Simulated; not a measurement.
**What a trial cell of Y₂BiO₂ relaxes into**

Level of theory: DFT PBE, scalar-relativistic, plane waves, PAW.

The start puts Y₂BiO₂ on the sites of a reported Sm2InGe2 cell (P4/mbm, No. 127), with Bi in place of In, O in place of Sm, Y in place of Ge, at a guessed volume.

The final relaxation ran on this input, with the default PAW datasets:

```yaml
crystal:
  lattice:
    - [7.8670474932, 0.0, 0.0]
    - [0.0, 7.8670474932, 0.0]
    - [0.0, 0.0, 3.1562781397]
  atoms:
    - { symbol: "Y", position: [0.369698329, 0.869698329, 0.0] }
    - { symbol: "Y", position: [0.130301671, 0.369698329, 0.0] }
    - { symbol: "Y", position: [0.630301671, 0.130301671, 0.0] }
    - { symbol: "Y", position: [0.869698329, 0.630301671, 0.0] }
    - { symbol: Bi, position: [0.0, 0.0, 0.0] }
    - { symbol: Bi, position: [0.5, 0.5, 0.0] }
    - { symbol: O, position: [0.1061643151, 0.6061643151, 0.5] }
    - { symbol: O, position: [0.3938356849, 0.1061643151, 0.5] }
    - { symbol: O, position: [0.8938356849, 0.3938356849, 0.5] }
    - { symbol: O, position: [0.6061643151, 0.8938356849, 0.5] }
basis:
  ecutwfc: 420
kpoints:
  mp_grid: { grid: [6, 6, 12] }
hamiltonian:
  xc: pbe
scf:
  occupations: { method: gaussian, width: 0.1 }
output:
  forces: true
  stress: true
  eigenvalues: true
relax:
  adjacent_minimum: "off"
  f_tol: 0.01
  max_steps: 80
  cell: { stress_tol: 0.05 }
```

Launched as:

```bash
dft run input.yaml --threads 1 --pin off --max-ram 2560MiB --backend cpu --events-out ev --progress --plain --runs-dir out
```

It took 3.9 min on 1 thread of Arm Neoverse V1 (shared host), peak memory 0.82 GiB.

End of the output:

```
SCF converged after 5 iterations
Free energy (F): -42463.854580 eV
Harris-Foulkes:  -42463.854580 eV  (|F-HF|=8.00e-11)
Internal energy: -42463.831346 eV  (E = F + TS)
E sigma→0 (E₀):  -42463.842963 eV
Entropy (-TS):   -0.023233 eV (-2.323 meV/atom)
Fermi energy:    10.956101 eV
--- Per-component energies (eV) ---
  E_band       = -527.541381
  E_kinetic    = 2528.151109
  E_local      = -6429.284461  (includes V_loc(G=0)·N_el)
  E_nonlocal   = 1505.404854
  E_hartree    = 2130.243890
  E_xc         = -1295.711327
  E_vxc        = -1468.111923  (∫ρ·V_xc dr)
  E_paw        = -33257.785825  (= ΣΔE_a)
  E_vpaw       = -924.197503  (= ΣTr[D̂ρ^β])
  E_aug_tail   = 0.008562  (compensation charges beyond the density's cutoff)
  E_ewald      = -7644.858148
  E_smearing   = -0.023233  (= −TS)
  E_closure    =  0.000000  (closes the sum)
  Σ components = -42463.854580   (vs F -42463.854580, Δ=0.00e0)
--- Forces (eV/Å), atoms counted from 1 ---
  atom   1  Y     -0.00156688    -0.00156688     0.00000000
  atom   2  Y      0.00156688    -0.00156688     0.00000000
  atom   3  Y      0.00156688     0.00156688     0.00000000
  atom   4  Y     -0.00156688     0.00156688     0.00000000
  atom   5  Bi     0.00000000     0.00000000     0.00000000
  atom   6  Bi     0.00000000     0.00000000     0.00000000
  atom   7  O      0.00251517     0.00251517     0.00000000
  atom   8  O     -0.00251517     0.00251517     0.00000000
  atom   9  O     -0.00251517    -0.00251517     0.00000000
  atom  10  O      0.00251517    -0.00251517     0.00000000
  max |Σ_I F_I| component: 8.67e-18 eV/Å
--- Stress (GPa, compression-positive) ---
        0.000373       0.000000       0.000000
        0.000000       0.000373       0.000000
        0.000000       0.000000       0.024326
  P = ⅓ Tr σ = 0.0084 GPa (0.084 kbar)
--- Relaxed structure (3 steps of the walk, 2 accepted, 1 SCFs on fresh bases) ---
  F+E_penalty+E_count = -42463.85457970 eV   max|allowed force component| = 2.515e-3 eV/Å   (the final SCF, on the basis selected at the relaxed cell)
  cell:  # Å, volume = 196.1778 Å³
    - [7.871353, 0.000000, 0.0]
    - [0.000000, 7.871353, 0.0]
    - [0.0, 0.0, 3.166292]
  atoms:
    - { symbol: Y, position: [0.370108, 0.870108, 0.0] }
    - { symbol: Y, position: [0.129892, 0.370108, 0.0] }
    - { symbol: Y, position: [0.629892, 0.129892, 0.0] }
    - { symbol: Y, position: [0.870108, 0.629892, 0.0] }
    - { symbol: Bi, position: [0.000000, 0.000000, 0.0] }
    - { symbol: Bi, position: [0.5, 0.5, 0.0] }
    - { symbol: O, position: [0.106164, 0.606164, 0.500000] }
    - { symbol: O, position: [0.393836, 0.106164, 0.500000] }
    - { symbol: O, position: [0.893836, 0.393836, 0.500000] }
    - { symbol: O, position: [0.606164, 0.893836, 0.500000] }
```

Total energies depend on the potentials used, so only differences within one code and one set of settings carry meaning.

The result has space group P4/mbm (No. 127). Y is coordinated by 4 O at 2.45 Å; around Bi lie 4 Y at 3.09 Å, 2 Bi at 3.17 Å and 8 O at 3.58 Å; O has 1 O at 2.36 Å and 4 Y at 2.45 Å.

Against the elements it lies at -1.62 eV/atom. The zero of energy is the elements' standard structures at the same level (O₂ as a molecule); no fitted shifts are applied.

For metals, differences of a few meV/atom aren't resolved. Spin–orbit coupling is left out.

A structure relaxed within its symmetry needn't be a true minimum.